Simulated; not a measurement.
BeBr₂ in the fluorite structure (r2SCAN geometry), in the program:

```cif
data_structure
_symmetry_space_group_name_H-M 'Fm-3m'
_symmetry_Int_Tables_number 225
_cell_length_a 6.4766
_cell_length_b 6.4766
_cell_length_c 6.4766
_cell_angle_alpha 90.000
_cell_angle_beta 90.000
_cell_angle_gamma 90.000
_cell_volume 271.67
loop_
_atom_site_label
_atom_site_type_symbol
_atom_site_symmetry_multiplicity
_atom_site_Wyckoff_symbol
_atom_site_fract_x
_atom_site_fract_y
_atom_site_fract_z
_atom_site_occupancy
Be1 Be 4 a 0.00000 0.00000 0.00000 1
Br1 Br 8 c 0.25000 0.75000 0.75000 1
```

G0W0@PBE with 255 empty bands, a screening cutoff of 140 eV and a 4×4×4 mesh (PAW, contour deformation) gives 1.174 eV over the mesh points, from a PBE gap of 0.234 eV; it sums over 263 bands with 259 plane waves in the screening and a wave cutoff of 420 eV. G0W0 values are finite-basis, finite-mesh values. Note: simulated data, non-magnetic, for a generated structure that need not be the stable one.

**Question.** Estimate the gap with starting point HSE06.

**Answer.** 1.597 eV (+0.423 eV), from a Kohn-Sham gap of 1.080 eV.

**Question.** Estimate the gap with potentials of the kind norm-conserving.

**Answer.** 1.086 eV (-0.088 eV), from a Kohn-Sham gap of 0.250 eV.

Spin-orbit coupling is left out.

Cost: 3 timed runs behind this (inputs of 3 atoms) needed 29 s to 1.8 min of wall time each, on 2 threads of Arm Neoverse V1. Launch command: `dft run input.yaml --threads 2 --pin off --max-ram 3686MiB --backend cpu --events-out ev --progress --plain --runs-dir out`. The hosts were shared with other jobs. The program was a development build.
